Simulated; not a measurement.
# AlP: the cell at several levels of theory

Aim: relax AlP (zincblende) with PBE and r2SCAN and see how far the functionals disagree on the cell.

The runs shown are made with an electronic-structure code. PAW datasets, plane waves, zero pressure. No spin polarisation and no zero-point or thermal motion.

**What was measured.**

A printed reference work, textbook reports, for a bulk crystal of AlP at 298 K: lattice constant a 5.4635 ± 0.0004 Å.

The runs below are set against these values where they give the same quantity.

**1. The cell**

This is the cell as the run starts from it, not yet at rest; its lengths are not the crystal's.

Space group F-43m (No. 216), cubic; conventional cell a = 5.145 Å, 17.02 Å³ an atom. Around Al lie 4 P at 2.23 Å; around P lie 4 Al at 2.23 Å.

The structure in full:

```cif
data_structure
_symmetry_space_group_name_H-M 'P 1'
_symmetry_Int_Tables_number 1
_cell_length_a 3.6380
_cell_length_b 3.6380
_cell_length_c 3.6380
_cell_angle_alpha 60.000
_cell_angle_beta 60.000
_cell_angle_gamma 60.000
_cell_volume 34.05
loop_
_atom_site_label
_atom_site_type_symbol
_atom_site_fract_x
_atom_site_fract_y
_atom_site_fract_z
_atom_site_occupancy
Al1 Al 0.00000 0.00000 0.00000 1
P1 P 0.25000 0.25000 0.25000 1
```

**2. Relaxation with PBE**

File input.yaml:

```yaml
crystal:
  lattice:
    - [0.0, 2.5724418594, 2.5724418594]
    - [2.5724418594, 0.0, 2.5724418594]
    - [2.5724418594, 2.5724418594, 0.0]
  atoms:
    - { symbol: Al, position: [0.0, 0.0, 0.0] }
    - { symbol: P, position: [0.25, 0.25, 0.25] }
kpoints:
  mp_grid: { grid: [8, 8, 8] }
hamiltonian:
  xc: pbe
scf:
  occupations: { method: fermi_dirac, width: 0.02 }
relax:
  f_tol: 0.005
  cell: {}
```

Started as:

```sh
> dft run input.yaml --threads 2 --pin off --max-ram 2211MiB --backend cpu --events-out ev --progress --plain --runs-dir out
```

What it wrote:

```text
Warning: RAYON_NUM_THREADS=2 ignored (pool sized by the plan → 2); use --threads N
Engine: dft, x86_64-unknown-linux-gnu
Pseudopotentials: kind: paw
Pseudopotential: Al, paw, valence charge 3, recommended cutoff 420 eV (normal), Al.paw
Pseudopotential: P, paw, valence charge 5, recommended cutoff 420 eV (normal), P.paw
Functional definition: PBE
  parameter kappa = 0.804
  parameter beta = 0.06672455060314922
  exchange = pbe_x(kappa = kappa, mu = beta*pi^2/3)
  correlation = pbe_c(beta = beta)
Crystal: 2 atoms, lattice volume = 34.046 Å³
Basis set: ecut = 420 eV, 645 PW (Γ), exchange–correlation on 50×50×50 points (8 copies of the dense FFT grid, shifted against one another)
Bands: 8, of which v1, the nominal top of the filled ones, is band 4 counted from 1 (3 counted from 0)
Symmetry: 24 space group operations
Space group: F-43m (ITA 216), of the structure as read, at distance tolerance 3.2e-5 Å
k-points: 29 of 512 (time reversal used)
Non-local potential: Al, projectors of the file, l = 0: 2, l = 1: 2, l = 2: 1
Non-local potential: P, projectors of the file, l = 0: 2, l = 1: 2, l = 2: 2
PAW form: soft (Blöchl's): semilocal exchange-correlation on the pseudo side does not see the compensation charge
PAW one-centre angular grid: Al, 110 points (default); XC on 64 Gauss nodes
PAW one-centre angular grid: P, 110 points (default); XC on 64 Gauss nodes
Initial density: superposition of atomic densities (neutral atoms: chi_scale 0, normalization atom), corrected by the library's trained network
Initial wavefunctions: pseudopotential atomic-orbital guess
Functional: x = pbe(κ = 0.804, μ = 0.2195149727645171), c = pbe(β = 0.06672455060314922)
SCF iter   1: F=—  HF=-1293.922794 eV  |F-HF|=—  |Δ(HF+E_count)|=         —  Δρ=8.18e-4  dr2=1.62e-4  ethr=1.77e-3  ⟨swp⟩=6.5  Hψ=2254  notcnv=0
preconditioner: auto → none  [insulator: Δε(μ)=1.161 eV  Ē_g=10.847 eV  σ=0.020 eV  W_gap=1.00  n_scr=8 (ndim 8)  ℏωp=18.0 eV  f_vac=0.000  D(μ)=0.00/eV (n_scr^D=0)  ε∞_Penn≈3.8]
SCF iter   2: F=—  HF=-1293.922791 eV  |F-HF|=—  |Δ(HF+E_count)|=   2.97e-6  Δρ=3.88e-4  dr2=2.34e-5  ethr=2.02e-6  ⟨swp⟩=2.6  Hψ=670  notcnv=0
SCF iter   3: F=—  HF=-1293.922762 eV  |F-HF|=—  |Δ(HF+E_count)|=   2.86e-5  Δρ=8.54e-5  dr2=2.08e-6  ethr=2.92e-7  ⟨swp⟩=2.0  Hψ=351  notcnv=0
SCF iter   4: F=—  HF=-1293.922763 eV  |F-HF|=—  |Δ(HF+E_count)|=   6.34e-7  Δρ=2.41e-5  dr2=1.45e-7  ethr=2.60e-8  ⟨swp⟩=2.6  Hψ=361  notcnv=0
iter 5 did not close the SCF: its close was put off for the readings that it lacked (scf_convergence_deferred on its scf_iter line)
SCF iter   5: F=-1293.922763 eV  HF=-1293.922763 eV  |F-HF|=5.82e-9  |Δ(HF+E_count)|=   1.43e-7  Δρ=7.69e-6  dr2=1.62e-8  ethr=1.81e-9  ⟨swp⟩=2.2  Hψ=347  notcnv=0
SCF iter   6: F=-1293.922763 eV  HF=-1293.922763 eV  |F-HF|=2.61e-10  |Δ(HF+E_count)|=   1.32e-9  Δρ=9.37e-7  dr2=4.19e-10  ethr=2.02e-10  ⟨swp⟩=2.8  Hψ=838  notcnv=0
SCF 1 converged in 6 iterations: F = -1293.922763 eV  dr2 = 4.19e-10
relax step   1: F+E_penalty+E_count = -1293.92276281 eV  Δ(F+E_penalty+E_count) = +0.000e0 eV  max|allowed force component| = 1.712e-16 eV/Å  Δτ_max = 0.0000 Å  P = +25.637 GPa  Ω = 34.046 Å³  (6 SCF iters, dr2 threshold 1.00e-7 eV, accepted)
Crystal: 2 atoms, lattice volume = 38.934 Å³
Basis set: ecut = 420 eV, 749 PW (Γ), exchange–correlation on 50×50×50 points (8 copies of the dense FFT grid, shifted against one another)
Initial density: handed on by an earlier stage of this run
Initial wavefunctions: those handed on with the density
iter 1 solved again at ethr=5.44e-4 eV; its pass at ethr=3.10e-3 eV (dr2=4.35e-2 eV) is discarded
SCF iter   1: F=—  HF=-1294.396607 eV  |F-HF|=—  |Δ(HF+E_count)|=         —  Δρ=8.21e-3  dr2=4.32e-2  ethr=5.44e-4  ⟨swp⟩=1.5  Hψ=2488  notcnv=0
preconditioner: auto → none  [insulator: Δε(μ)=1.408 eV  Ē_g=10.158 eV  σ=0.020 eV  W_gap=1.00  n_scr=8 (ndim 8)  ℏωp=16.8 eV  f_vac=0.000  D(μ)=0.00/eV (n_scr^D=0)  ε∞_Penn≈3.7]
SCF iter   2: F=—  HF=-1294.384787 eV  |F-HF|=—  |Δ(HF+E_count)|=   1.18e-2  Δρ=2.94e-3  dr2=3.78e-3  ethr=5.40e-4  ⟨swp⟩=3.0  Hψ=463  notcnv=0
SCF iter   3: F=—  HF=-1294.384358 eV  |F-HF|=—  |Δ(HF+E_count)|=   4.30e-4  Δρ=8.00e-4  dr2=3.05e-4  ethr=4.73e-5  ⟨swp⟩=3.3  Hψ=472  notcnv=0
SCF iter   4: F=—  HF=-1294.384425 eV  |F-HF|=—  |Δ(HF+E_count)|=   6.73e-5  Δρ=1.75e-4  dr2=8.32e-6  ethr=3.81e-6  ⟨swp⟩=2.6  Hψ=383  notcnv=0
SCF iter   5: F=—  HF=-1294.384377 eV  |F-HF|=—  |Δ(HF+E_count)|=   4.74e-5  Δρ=1.32e-5  dr2=6.15e-8  ethr=2.50e-9  ⟨swp⟩=4.1  Hψ=993  notcnv=0
SCF iter   6: F=-1294.384377 eV  HF=-1294.384377 eV  |F-HF|=1.17e-9  |Δ(HF+E_count)|=   1.24e-7  Δρ=1.62e-6  dr2=1.76e-9  ethr=7.68e-10  ⟨swp⟩=2.7  Hψ=841  notcnv=0
SCF 2 converged in 6 iterations: F = -1294.384377 eV  dr2 = 1.76e-9
relax step   2: F+E_penalty+E_count = -1294.38437744 eV  Δ(F+E_penalty+E_count) = -4.616e-1 eV  max|allowed force component| = 6.708e-17 eV/Å  Δτ_max = 0.0000 Å  P = +6.610 GPa  Ω = 38.934 Å³  energy of the carried Pulay correction = -1.230e-3 eV  (6 SCF iters, dr2 threshold 2.00e-7 eV, accepted)
Crystal: 2 atoms, lattice volume = 40.974 Å³
Basis set: ecut = 420 eV, 821 PW (Γ), exchange–correlation on 50×50×50 points (8 copies of the dense FFT grid, shifted against one another)
iter 1 solved again at ethr=7.04e-5 eV; its pass at ethr=3.10e-3 eV (dr2=5.64e-3 eV) is discarded
SCF iter   1: F=—  HF=-1294.435682 eV  |F-HF|=—  |Δ(HF+E_count)|=         —  Δρ=2.84e-3  dr2=5.50e-3  ethr=7.04e-5  ⟨swp⟩=1.9  Hψ=2467  notcnv=0
preconditioner: auto → none  [insulator: Δε(μ)=1.564 eV  Ē_g=9.932 eV  σ=0.020 eV  W_gap=1.00  n_scr=8 (ndim 8)  ℏωp=16.4 eV  f_vac=0.000  D(μ)=0.00/eV (n_scr^D=0)  ε∞_Penn≈3.7]
SCF iter   2: F=—  HF=-1294.434132 eV  |F-HF|=—  |Δ(HF+E_count)|=   1.55e-3  Δρ=1.03e-3  dr2=4.89e-4  ethr=6.87e-5  ⟨swp⟩=3.0  Hψ=459  notcnv=0
SCF iter   3: F=—  HF=-1294.434062 eV  |F-HF|=—  |Δ(HF+E_count)|=   6.98e-5  Δρ=2.86e-4  dr2=4.47e-5  ethr=6.11e-6  ⟨swp⟩=2.4  Hψ=345  notcnv=0
SCF iter   4: F=—  HF=-1294.434034 eV  |F-HF|=—  |Δ(HF+E_count)|=   2.86e-5  Δρ=6.57e-5  dr2=1.26e-6  ethr=5.58e-7  ⟨swp⟩=2.7  Hψ=364  notcnv=0
SCF iter   5: F=-1294.434035 eV  HF=-1294.434035 eV  |F-HF|=9.15e-9  |Δ(HF+E_count)|=   1.29e-6  Δρ=4.00e-6  dr2=9.24e-9  ethr=2.50e-9  ⟨swp⟩=5.0  Hψ=761  notcnv=0
SCF 3 converged in 5 iterations: F = -1294.434035 eV  dr2 = 9.24e-9
relax step   3: F+E_penalty+E_count = -1294.43403517 eV  Δ(F+E_penalty+E_count) = -4.966e-2 eV  max|allowed force component| = 5.898e-17 eV/Å  Δτ_max = 0.0000 Å  P = +1.473 GPa  Ω = 40.974 Å³  energy of the carried Pulay correction = -1.696e-3 eV  (5 SCF iters, dr2 threshold 2.00e-7 eV, accepted)
Crystal: 2 atoms, lattice volume = 41.680 Å³
Basis set: ecut = 420 eV, 869 PW (Γ), exchange–correlation on 50×50×50 points (8 copies of the dense FFT grid, shifted against one another)
iter 1 solved again at ethr=7.34e-6 eV; its pass at ethr=3.10e-3 eV (dr2=5.87e-4 eV) is discarded
SCF iter   1: F=—  HF=-1294.437208 eV  |F-HF|=—  |Δ(HF+E_count)|=         —  Δρ=9.15e-4  dr2=5.87e-4  ethr=7.34e-6  ⟨swp⟩=2.2  Hψ=2313  notcnv=0
preconditioner: auto → none  [insulator: Δε(μ)=1.618 eV  Ē_g=9.858 eV  σ=0.020 eV  W_gap=1.00  n_scr=8 (ndim 8)  ℏωp=16.3 eV  f_vac=0.000  D(μ)=0.00/eV (n_scr^D=0)  ε∞_Penn≈3.7]
SCF iter   2: F=—  HF=-1294.437046 eV  |F-HF|=—  |Δ(HF+E_count)|=   1.61e-4  Δρ=3.37e-4  dr2=5.33e-5  ethr=7.34e-6  ⟨swp⟩=2.2  Hψ=351  notcnv=0
SCF iter   3: F=—  HF=-1294.437013 eV  |F-HF|=—  |Δ(HF+E_count)|=   3.33e-5  Δρ=9.47e-5  dr2=5.14e-6  ethr=6.66e-7  ⟨swp⟩=2.0  Hψ=327  notcnv=0
SCF iter   4: F=-1294.437014 eV  HF=-1294.437013 eV  |F-HF|=1.28e-7  |Δ(HF+E_count)|=   5.26e-7  Δρ=2.20e-5  dr2=1.44e-7  ethr=2.50e-9  ⟨swp⟩=3.8  Hψ=981  notcnv=0
SCF 4 converged in 4 iterations: F = -1294.437014 eV  dr2 = 1.44e-7
relax step   4: F+E_penalty+E_count = -1294.43701359 eV  Δ(F+E_penalty+E_count) = -2.978e-3 eV  max|allowed force component| = 5.667e-17 eV/Å  Δτ_max = 0.0000 Å  P = -0.031 GPa  Ω = 41.680 Å³  energy of the carried Pulay correction = -1.852e-3 eV  (4 SCF iters, dr2 threshold 2.00e-7 eV, accepted)
Basis set: ecut = 420 eV, 869 PW (Γ), exchange–correlation on 54×54×54 points (8 copies of the dense FFT grid, shifted against one another)
Initial wavefunctions: pseudopotential atomic-orbital guess (no wavefunctions were taken with the density)
iter 1 solved again at ethr=1.24e-7 eV; its pass at ethr=3.10e-3 eV (dr2=9.91e-6 eV) is discarded
SCF iter   1: F=—  HF=-1294.443211 eV  |F-HF|=—  |Δ(HF+E_count)|=         —  Δρ=2.59e-4  dr2=3.65e-6  ethr=1.24e-7  ⟨swp⟩=3.1  Hψ=3009  notcnv=0
preconditioner: auto → none  [insulator: Δε(μ)=1.628 eV  Ē_g=9.862 eV  σ=0.020 eV  W_gap=1.00  n_scr=8 (ndim 8)  ℏωp=16.3 eV  f_vac=0.000  D(μ)=0.00/eV (n_scr^D=0)  ε∞_Penn≈3.7]
SCF iter   2: F=—  HF=-1294.443240 eV  |F-HF|=—  |Δ(HF+E_count)|=   2.94e-5  Δρ=1.33e-4  dr2=8.41e-7  ethr=4.56e-8  ⟨swp⟩=2.0  Hψ=333  notcnv=0
SCF iter   3: F=—  HF=-1294.443252 eV  |F-HF|=—  |Δ(HF+E_count)|=   1.21e-5  Δρ=2.28e-5  dr2=7.12e-8  ethr=1.05e-8  ⟨swp⟩=2.0  Hψ=359  notcnv=0
SCF iter   4: F=—  HF=-1294.443252 eV  |F-HF|=—  |Δ(HF+E_count)|=   2.94e-7  Δρ=2.61e-6  dr2=9.42e-10  ethr=8.90e-10  ⟨swp⟩=2.0  Hψ=359  notcnv=0
SCF iter   5: F=—  HF=-1294.443252 eV  |F-HF|=—  |Δ(HF+E_count)|=   4.68e-9  Δρ=3.19e-7  dr2=2.15e-11  ethr=1.18e-11  ⟨swp⟩=2.0  Hψ=348  notcnv=0
SCF iter   6: F=-1294.443252 eV  HF=-1294.443252 eV  |F-HF|=4.55e-13  |Δ(HF+E_count)|=  6.78e-11  Δρ=2.78e-8  dr2=2.70e-13  ethr=1.00e-12  ⟨swp⟩=6.0  Hψ=882  notcnv=0
SCF 5 converged in 6 iterations: F = -1294.443252 eV  dr2 = 2.70e-13
relax step   5: F+E_penalty+E_count = -1294.44325232 eV  Δ(F+E_penalty+E_count) = -6.239e-3 eV  max|allowed force component| = 5.435e-17 eV/Å  Δτ_max = 0.0000 Å  P = +0.179 GPa  Ω = 41.680 Å³  stress off target by 1.79e-1 GPa  SCF on the basis re-selected at this cell (its energy is not comparable with the rows above)  (6 SCF iters)
basis re-selected at this cell: Δ(F+E_penalty+E_count) = -6.239e-3 eV, ΔP = +0.210 GPa vs the last step (what re-selecting the basis moved, of the pressure what is left beyond the Pulay correction that the steps carried, after the strain that the cell walked since its last selection, with what the two solves' SCF thresholds leave and, on support functions, any second-order correction that the steps lacked; it is no measure of the basis error at this ecutwfc). The dense FFT grid was sized anew with the basis: this SCF ran on 27×27×27 points, the steps before it on 25×25×25, so part of this shift can come from that change (see relax.cell in the input reference). This SCF's stress stands 1.79e-1 GPa from its target on what of the cell is left free (relax.cell.stress_tol is 5.00e-2 GPa) and its largest allowed force component is 5.44e-17 eV/Å (relax.f_tol is 5.00e-3 eV/Å): not within both, so this SCF does not close the relaxation
Crystal: 2 atoms, lattice volume = 41.766 Å³
iter 1 solved again at ethr=1.03e-7 eV; its pass at ethr=3.10e-3 eV (dr2=8.24e-6 eV) is discarded
SCF iter   1: F=—  HF=-1294.443290 eV  |F-HF|=—  |Δ(HF+E_count)|=         —  Δρ=1.08e-4  dr2=8.27e-6  ethr=1.03e-7  ⟨swp⟩=2.2  Hψ=2168  notcnv=0
preconditioner: auto → none  [insulator: Δε(μ)=1.631 eV  Ē_g=9.852 eV  σ=0.020 eV  W_gap=1.00  n_scr=8 (ndim 8)  ℏωp=16.3 eV  f_vac=0.000  D(μ)=0.00/eV (n_scr^D=0)  ε∞_Penn≈3.7]
SCF iter   2: F=—  HF=-1294.443286 eV  |F-HF|=—  |Δ(HF+E_count)|=   3.54e-6  Δρ=4.08e-5  dr2=7.72e-7  ethr=1.03e-7  ⟨swp⟩=2.2  Hψ=348  notcnv=0
SCF iter   3: F=-1294.443286 eV  HF=-1294.443286 eV  |F-HF|=5.73e-9  |Δ(HF+E_count)|=   1.24e-7  Δρ=1.16e-5  dr2=7.61e-8  ethr=1.00e-9  ⟨swp⟩=5.0  Hψ=772  notcnv=0
SCF 6 converged in 3 iterations: F = -1294.443286 eV  dr2 = 7.61e-8
relax step   6: F+E_penalty+E_count = -1294.44328633 eV  Δ(F+E_penalty+E_count) = -3.401e-5 eV  max|allowed force component| = 6.592e-17 eV/Å  Δτ_max = 0.0000 Å  P = +0.009 GPa  Ω = 41.766 Å³  energy of the carried Pulay correction = -1.615e-5 eV  (3 SCF iters, dr2 threshold 8.04e-8 eV, accepted)
iter 1 solved again at ethr=1.26e-7 eV; its pass at ethr=3.10e-3 eV (dr2=1.01e-5 eV) is discarded
SCF iter   1: F=—  HF=-1294.443304 eV  |F-HF|=—  |Δ(HF+E_count)|=         —  Δρ=1.16e-5  dr2=7.88e-8  ethr=1.26e-7  ⟨swp⟩=3.1  Hψ=3003  notcnv=0
preconditioner: auto → none  [insulator: Δε(μ)=1.632 eV  Ē_g=9.852 eV  σ=0.020 eV  W_gap=1.00  n_scr=8 (ndim 8)  ℏωp=16.3 eV  f_vac=0.000  D(μ)=0.00/eV (n_scr^D=0)  ε∞_Penn≈3.7]
SCF iter   2: F=—  HF=-1294.443302 eV  |F-HF|=—  |Δ(HF+E_count)|=   1.59e-6  Δρ=6.47e-6  dr2=1.56e-8  ethr=9.86e-10  ⟨swp⟩=2.2  Hψ=369  notcnv=0
SCF iter   3: F=—  HF=-1294.443302 eV  |F-HF|=—  |Δ(HF+E_count)|=   5.07e-9  Δρ=2.03e-6  dr2=2.37e-9  ethr=1.95e-10  ⟨swp⟩=2.6  Hψ=357  notcnv=0
SCF iter   4: F=—  HF=-1294.443302 eV  |F-HF|=—  |Δ(HF+E_count)|=  9.70e-10  Δρ=4.08e-7  dr2=6.88e-11  ethr=2.97e-11  ⟨swp⟩=2.6  Hψ=365  notcnv=0
SCF iter   5: F=-1294.443302 eV  HF=-1294.443302 eV  |F-HF|=2.50e-12  |Δ(HF+E_count)|=  9.78e-12  Δρ=1.21e-7  dr2=8.33e-12  ethr=1.00e-12  ⟨swp⟩=6.0  Hψ=900  notcnv=0
SCF 7 converged in 5 iterations: F = -1294.443302 eV  dr2 = 8.33e-12
relax step   7: F+E_penalty+E_count = -1294.44330234 eV  Δ(F+E_penalty+E_count) = -1.601e-5 eV  max|allowed force component| = 7.517e-17 eV/Å  Δτ_max = 0.0000 Å  P = +0.009 GPa  Ω = 41.766 Å³  stress off target by 8.64e-3 GPa  SCF on the basis re-selected at this cell (its energy is not comparable with the rows above)  (5 SCF iters)
basis re-selected at this cell: Δ(F+E_penalty+E_count) = -1.601e-5 eV, ΔP = -0.000 GPa vs the last step (what re-selecting the basis moved, of the pressure what is left beyond the Pulay correction that the steps carried, after the strain that the cell walked since its last selection, with what the two solves' SCF thresholds leave and, on support functions, any second-order correction that the steps lacked; it is no measure of the basis error at this ecutwfc). This SCF's stress stands 8.64e-3 GPa from its target on what of the cell is left free (relax.cell.stress_tol is 5.00e-2 GPa) and its largest allowed force component is 7.52e-17 eV/Å (relax.f_tol is 5.00e-3 eV/Å): within both
SCF converged after 5 iterations
Free energy (F): -1294.443302 eV
Harris-Foulkes:  -1294.443302 eV  (|F-HF|=2.50e-12)
Internal energy: -1294.443302 eV  (E = F + TS)
E sigma→0 (E₀):  -1294.443302 eV
Fermi energy:    5.613224 eV
--- Per-component energies (eV) ---
  E_band       = 3.349846
  E_kinetic    = 93.113913
  E_local      = -84.126977  (includes V_loc(G=0)·N_el)
  E_nonlocal   = 44.431107
  E_hartree    = 25.463849
  E_xc         = -101.255938
  E_vxc        = -89.693360  (∫ρ·V_xc dr)
  E_paw        = -1036.837050  (= ΣΔE_a)
  E_vpaw       = -11.302539  (= ΣTr[D̂ρ^β])
  E_aug_tail   = 0.000001  (compensation charges beyond the density's cutoff)
  E_ewald      = -235.232207
  E_smearing   = -0.000000  (= −TS)
  E_closure    = -0.000000  (closes the sum)
  Σ components = -1294.443302   (vs F -1294.443302, Δ=0.00e0)
--- Forces (eV/Å), atoms counted from 1 ---
  atom   1  Al    -0.00000000    -0.00000000    -0.00000000
  atom   2  P     -0.00000000     0.00000000     0.00000000
  max |Σ_I F_I| component: 2.78e-17 eV/Å
--- Stress (GPa, compression-positive) ---
        0.008640      -0.000000      -0.000000
        0.000000       0.008640       0.000000
       -0.000000       0.000000       0.008640
  P = ⅓ Tr σ = 0.0086 GPa (0.086 kbar)
--- Relaxed structure (5 steps of the walk, 5 accepted, 2 SCFs on fresh bases) ---
  F+E_penalty+E_count = -1294.44330234 eV   max|allowed force component| = 7.517e-17 eV/Å   (the final SCF, on the basis selected at the relaxed cell)
  cell:  # Å, volume = 41.7660 Å³
    - [8.037851501010061e-33, 2.7537906549659192, 2.7537906549659192]
    - [2.7537906549659192, 5.751287717071787e-33, 2.7537906549659192]
    - [2.7537906549659192, 2.7537906549659192, 6.388204501747694e-33]
  atoms:
    - { symbol: Al, position: [-6.621118717780189e-34, 7.385393905462708e-34, 6.589923812160494e-34] }
    - { symbol: P, position: [0.24999999999999997, 0.24999999999999997, 0.24999999999999997] }
```

It took 4.5 s on 2 threads of an x86-64 CPU, shared host; peak memory 0.35 GiB.

Ionic steps:

| step | energy change (meV/atom) | largest force (eV/Å) | pressure (GPa) | volume (Å³/atom) |
| --- | --- | --- | --- | --- |
| 1 | 0.0 | 0.0000 | 25.64 | 17.023 |
| 2 | -230.8 | 0.0000 | 6.61 | 19.467 |
| 3 | -255.6 | 0.0000 | 1.47 | 20.487 |
| 4 | -257.1 | 0.0000 | -0.03 | 20.840 |
| 5 | -260.2 | 0.0000 | 0.18 | 20.840 |
| 6 | -260.3 | 0.0000 | 0.01 | 20.883 |
| 7 | -260.3 | 0.0000 | 0.01 | 20.883 |

Step 5 solves the same cell on a plane-wave basis chosen anew, so the energy can jump there without a move.

The table lists every geometry solved, with passes on a fresh basis, whose energies don't compare exactly with the rows above.

|  | before | after | change |
| --- | --- | --- | --- |
| a (Å) | 5.145 | 5.508 | +7.05 % |
| volume (Å³/atom) | 17.023 | 20.883 | +22.67 % |
| shortest distance (Å) | 2.228 | 2.385 | +7.05 % |
| space group | F-43m | F-43m | same |

**3. Relaxing with r2SCAN**

Start: the result of step 2.

File input.yaml:

```yaml
crystal:
  lattice:
    - [0.0, 2.753790655, 2.753790655]
    - [2.753790655, 0.0, 2.753790655]
    - [2.753790655, 2.753790655, 0.0]
  atoms:
    - { symbol: Al, position: [0.0, 0.0, 0.0] }
    - { symbol: P, position: [0.25, 0.25, 0.25] }
kpoints:
  mp_grid: { grid: [8, 8, 8] }
hamiltonian:
  xc: r2scan
scf:
  occupations: { method: fermi_dirac, width: 0.02 }
relax:
  f_tol: 0.005
  cell: {}
```

Started as:

```sh
> dft run input.yaml --threads 2 --pin off --max-ram 2211MiB --backend cpu --events-out ev --progress --plain --runs-dir out
```

What it wrote (excerpt; [...] marks lines left out):

```text
Warning: RAYON_NUM_THREADS=2 ignored (pool sized by the plan → 2); use --threads N
[...]
[... 1 set-up line as earlier in the session ...]
Pseudopotential: Al, paw, valence charge 3, recommended cutoff 500 eV (meta_gga), Al.paw
Pseudopotential: P, paw, valence charge 5, recommended cutoff 500 eV (meta_gga), P.paw
Functional definition: r2SCAN
[...]
Crystal: 2 atoms, lattice volume = 41.766 Å³
Basis set: ecut = 500 eV, 1067 PW (Γ), exchange–correlation on 120×120×120 points (64 copies of the dense FFT grid, shifted against one another)
Bands: 8, of which v1, the nominal top of the filled ones, is band 4 counted from 1 (3 counted from 0)
[... 1 set-up line as earlier in the session ...]
Space group: F-43m (ITA 216), of the structure as read, at distance tolerance 3.5e-5 Å
k-points: 29 of 512 (time reversal used)
[...]
Free energy (F): -1301.066190 eV
[...]
E sigma→0 (E₀):  -1301.066190 eV
Fermi energy:    5.751207 eV
[...]
--- Forces (eV/Å), atoms counted from 1 ---
  atom   1  Al     0.00000000    -0.00000000    -0.00000000
  atom   2  P     -0.00000000     0.00000000     0.00000000
[...]
--- Stress (GPa, compression-positive) ---
        0.007106      -0.000000      -0.000000
       -0.000000       0.007106       0.000000
        0.000000       0.000000       0.007106
  P = ⅓ Tr σ = 0.0071 GPa (0.071 kbar)
--- Relaxed structure (3 steps of the walk, 3 accepted, 1 SCFs on fresh bases) ---
  F+E_penalty+E_count = -1301.06619007 eV   max|allowed force component| = 6.361e-17 eV/Å   (the final SCF, on the basis selected at the relaxed cell)
  cell:  # Å, volume = 41.1082 Å³
    - [6.878752244409049e-34, 2.7392572056823625, 2.7392572056823625]
    - [2.7392572056823625, 5.1972794735535025e-33, 2.7392572056823625]
    - [2.7392572056823625, 2.7392572056823625, 4.866080291415289e-33]
  atoms:
    - { symbol: Al, position: [-5.900969224462453e-34, 1.033033871640464e-33, 5.055892150341904e-34] }
    - { symbol: P, position: [0.25, 0.25, 0.25] }
```

Run time: 5.5 s. Hardware: 2 threads of an x86-64 CPU, shared host; peak memory 0.48 GiB.

The steps:

| step | energy change (meV/atom) | largest force (eV/Å) | pressure (GPa) | volume (Å³/atom) |
| --- | --- | --- | --- | --- |
| 1 | 0.0 | 0.0000 | -1.38 | 20.883 |
| 2 | -1.4 | 0.0000 | -0.28 | 20.619 |
| 3 | -1.5 | 0.0000 | 0.01 | 20.554 |
| 4 | -1.4 | 0.0000 | 0.01 | 20.554 |

The table lists every geometry solved, with passes on a fresh basis, whose energies don't compare exactly with the rows above.

|  | before | after | change |
| --- | --- | --- | --- |
| a (Å) | 5.508 | 5.479 | -0.53 % |
| volume (Å³/atom) | 20.883 | 20.554 | -1.57 % |
| shortest distance (Å) | 2.385 | 2.372 | -0.53 % |
| space group | F-43m | F-43m | same |

**4. Results**

| level | a (Å) | volume (Å³/atom) | space group | SCF geometries |
| --- | --- | --- | --- | --- |
| PBE | 5.508 | 20.883 | F-43m | 7 |
| r2SCAN | 5.479 | 20.554 | F-43m | 4 |

In words: From the start to the first minimum the volume moved by +22.7 %. r2SCAN gives the smallest cell and PBE the largest; they differ by 1.6 % in volume, a mean of 0.5 % in length. A measured a is 5.4635 Å (298 K; a printed reference work, textbook); the misses are PBE +0.8 %, r2SCAN +0.3 %. The calculation is for a static lattice, without the thermal expansion and zero-point motion that a measured cell holds.
